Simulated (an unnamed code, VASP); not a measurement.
# BeH2O2: VASP beside the unnamed code

INCAR

```
SYSTEM = BeH2O2
ALGO = Fast
EDIFF = 1E-8
ENCUT = 520
GGA = PE
ISIF = 2
ISMEAR = -1
LASPH = .True.
LCHARG = .False.
LEFG = .True.
LREAL = Auto
LWAVE = .False.
NBANDS = 48
NELM = 100
PREC = Accurate
SIGMA = 0.02
```

File KPOINTS:

```
k-points
0
Gamma
  5 5 3
  0 0 0
```

File POSCAR:

```
BeH2O2
1.0
    4.5300000000      0.0000000000      0.0000000000
    0.0000000000      4.6210000000      0.0000000000
    0.0000000000      0.0000000000      7.0480000000
Be H O
4 8 8
Direct
    0.0423828762      0.6926185558      0.6260019200
    0.4576171238      0.3073814442      0.1260019200
    0.5423828762      0.8073814442      0.3739980800
    0.9576171238      0.1926185558      0.8739980800
    0.2767929780      0.0911398804      0.5789427397
    0.2232070220      0.9088601196      0.0789427397
    0.7767929780      0.4088601196      0.4210572603
    0.7232070220      0.5911398804      0.9210572603
    0.3537150594      0.4116717426      0.7850192773
    0.1462849406      0.5883282574      0.2850192773
    0.8537150594      0.0883282574      0.2149807227
    0.6462849406      0.9116717426      0.7149807227
    0.1720139461      0.1134891681      0.0559503050
    0.3279860539      0.8865108319      0.5559503050
    0.6720139461      0.3865108319      0.9440496950
    0.8279860539      0.6134891681      0.4440496950
    0.1565596117      0.3943109642      0.7259755269
    0.3434403883      0.6056890358      0.2259755269
    0.6565596117      0.1056890358      0.2740244731
    0.8434403883      0.8943109642      0.7740244731
```

Input for the unnamed code:

```yaml
crystal:
  lattice:
    - [4.53, 0.0, 0.0]
    - [0.0, 4.621, 0.0]
    - [0.0, 0.0, 7.048]
  atoms:
    - { symbol: Be, position: [0.0423828762, 0.6926185558, 0.62600192] }
    - { symbol: Be, position: [0.4576171238, 0.3073814442, 0.12600192] }
    - { symbol: Be, position: [0.5423828762, 0.8073814442, 0.37399808] }
    - { symbol: Be, position: [0.9576171238, 0.1926185558, 0.87399808] }
    - { symbol: H, position: [0.276792978, 0.0911398804, 0.5789427397] }
    - { symbol: H, position: [0.223207022, 0.9088601196, 0.0789427397] }
    - { symbol: H, position: [0.776792978, 0.4088601196, 0.4210572603] }
    - { symbol: H, position: [0.723207022, 0.5911398804, 0.9210572603] }
    - { symbol: H, position: [0.3537150594, 0.4116717426, 0.7850192773] }
    - { symbol: H, position: [0.1462849406, 0.5883282574, 0.2850192773] }
    - { symbol: H, position: [0.8537150594, 0.0883282574, 0.2149807227] }
    - { symbol: H, position: [0.6462849406, 0.9116717426, 0.7149807227] }
    - { symbol: O, position: [0.1720139461, 0.1134891681, 0.055950305] }
    - { symbol: O, position: [0.3279860539, 0.8865108319, 0.555950305] }
    - { symbol: O, position: [0.6720139461, 0.3865108319, 0.944049695] }
    - { symbol: O, position: [0.8279860539, 0.6134891681, 0.444049695] }
    - { symbol: O, position: [0.1565596117, 0.3943109642, 0.7259755269] }
    - { symbol: O, position: [0.3434403883, 0.6056890358, 0.2259755269] }
    - { symbol: O, position: [0.6565596117, 0.1056890358, 0.2740244731] }
    - { symbol: O, position: [0.8434403883, 0.8943109642, 0.7740244731] }
kpoints:
  mp_grid: { grid: [5, 5, 3] }
scf:
  occupations: { method: fermi_dirac, width: 0.02 }
hamiltonian:
  xc: pbe
  pseudopotentials: { kind: paw, frozen_core: stored }
output:
  forces: true
  stress: true
  populations: true
  efg:
    quadrupole_moments_barn: { Be: 0.05288, H: 0.00285783, O: -0.02558 }
    contact_densities: true
  write_density: true
  write_potential: true
  elf: true
  volumetric_format: npy
```

Alike in both runs: task electric field gradients; functional PBE; k mesh 5 × 5 × 3; occupations fermi-dirac, width 0.02 eV; no spin polarisation.

```csv
,VASP,unnamed code
version,VASP 6.6.1,unnamed code
potentials or method,"VASP PAW PBE potentials, release 64 (Be, H, O)","plane-wave PAW, scalar-relativistic"
plane-wave cutoff (eV),520,420
valence electrons in the cell,64,64
```

```csv
,VASP,unnamed code,unnamed code less VASP
gap on the k mesh at the Fermi level (eV),5.72,5.73,+0.013
pressure (GPa),0.8,0.7,-0.08
largest component of the traceless stress (GPa),0.87,0.73,-0.145
rms of the force components (eV/Å),0.041,0.006,-0.0345
Vzz of the field gradient on the site that differs most (V/Å²),98.1,102.3,+4.26
```

Atom by atom the forces differ by 0.042 eV/Å (rms over components). The functional is the same, so the differences come from potentials, cutoffs and numerics.

Caveats: an odd mesh through Γ misses points on the zone boundary, where band edges often lie. As with any semilocal functional, this PBE gap is likely too small.

Time and hardware:

|  | VASP | unnamed code |
| --- | --- | --- |
| wall time | not given | 21 s |
| run on | 1 core | 1 thread |
| processor | Intel Xeon Platinum 8175M (Skylake/Cascade Lake) | not recorded |
| launch command | `mpirun -np 1 vasp_std > vasp.out` | `dft run input.yaml --threads 1 --pin off --max-ram 2560MiB --backend cpu --events-out ev --progress --plain --runs-dir out` |

Each run was timed once on a host shared with other jobs, which can slow it. A run may also have computed things that aren't shown. The unnamed code was a development build.
